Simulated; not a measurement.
Strain and the gap of Mg2Ge (antifluorite)

Mg2Ge built on the antifluorite prototype, relaxed with r2SCAN in a plane-wave code. Space group Fm-3m (No. 225), cubic; a = 6.366 Å in the conventional setting, 21.50 Å³ an atom. Ge has 8 Mg at 2.76 Å; Mg has 4 Ge at 2.76 Å.

The axes x, y and z are those of this cell:
```
CELL_PARAMETERS angstrom
0.00000 3.18310 3.18310
3.18310 0.00000 3.18310
3.18310 3.18310 0.00000
ATOMIC_POSITIONS crystal
Ge 0.00000 0.00000 0.00000
Mg 0.25000 0.25000 0.25000
Mg 0.75000 0.75000 0.75000
```

Unstrained: With r2SCAN the valence top lies at Γ and the conduction bottom at X, 0.438 eV higher; the smallest vertical gap, at Γ, is 1.669 eV. The HSE06 gap is indirect, 0.512 eV (Γ to X), below the direct gap of 1.752 eV at Γ. Meshes: r2SCAN 8×8×8, HSE06 6×6×6. Strains are changes of length per length, and xy shears are angles. After each strain the atoms were relaxed again with r2SCAN within the symmetry that the strain leaves, so tilts or polar shifts that break it weren't tested; points keep the names that they have in the unstrained zone. No spin polarisation and no zero-point or thermal motion.

Changes of the least gap in eV (an overlap counts as a negative gap):

| strain | volume change (%) | space group | r2SCAN | HSE06 | energy rise, r2SCAN (meV/atom) |
| --- | --- | --- | --- | --- | --- |
| xy shear, engineering strain (angle) -3.13 % | 0.0 | Immm | -0.165 | -0.165 | 3.2 |
| uniaxial -3.15 % along z | -3.2 | I4/mmm | -0.219 | -0.215 | 8.7 |
| epitaxial -3.15 % in the xy plane, free normal strain +1.17 % | -5.1 | I4/mmm | -0.184 | -0.180 | 19.8 |

Xy shear, engineering strain (angle) -3.13 %. HSE06: the gap goes from 0.512 to 0.347 eV (-0.165 eV); with r2SCAN the top three valence levels at Γ, degenerate before, become 1+1+1 from the top over 175 meV. Stress change with r2SCAN, compression positive: xx +0.06, yy +0.06, zz +0.04, xy +1.52 GPa.

Uniaxial -3.15 % along z, other directions held. HSE06: the gap goes from 0.512 to 0.297 eV (-0.215 eV); with r2SCAN the top three valence levels at Γ, degenerate before, become 1+2 from the top over 146 meV. Stress change with r2SCAN, compression positive: xx +0.79, yy +0.79, zz +4.19 GPa.

Epitaxial -3.15 % in the xy plane, free normal strain +1.17 %. HSE06: the gap goes from 0.512 to 0.332 eV (-0.180 eV); with r2SCAN the top three valence levels at Γ, degenerate before, become 2+1 from the top over 224 meV. Stress change with r2SCAN, compression positive: xx +4.90, yy +4.90, zz +0.01 GPa.

Spin-orbit coupling is left out.

The meshes of the hybrids are coarse, so their gaps aren't converged to the digits shown.

The splittings at Γ are without spin-orbit coupling, which regroups them where it is of like size or larger.

Wall times with 3 atoms in the input: r2SCAN single point (4 runs), 1.4 to 5.3 s each; HSE06 single point (4 runs), 25 to 61 s each. They ran on 4 threads of Intel Xeon 6975P-C (Granite Rapids), where recorded. The times give a sense of scale, and aren't a controlled comparison. Some hosts were shared, and the program was a development build.
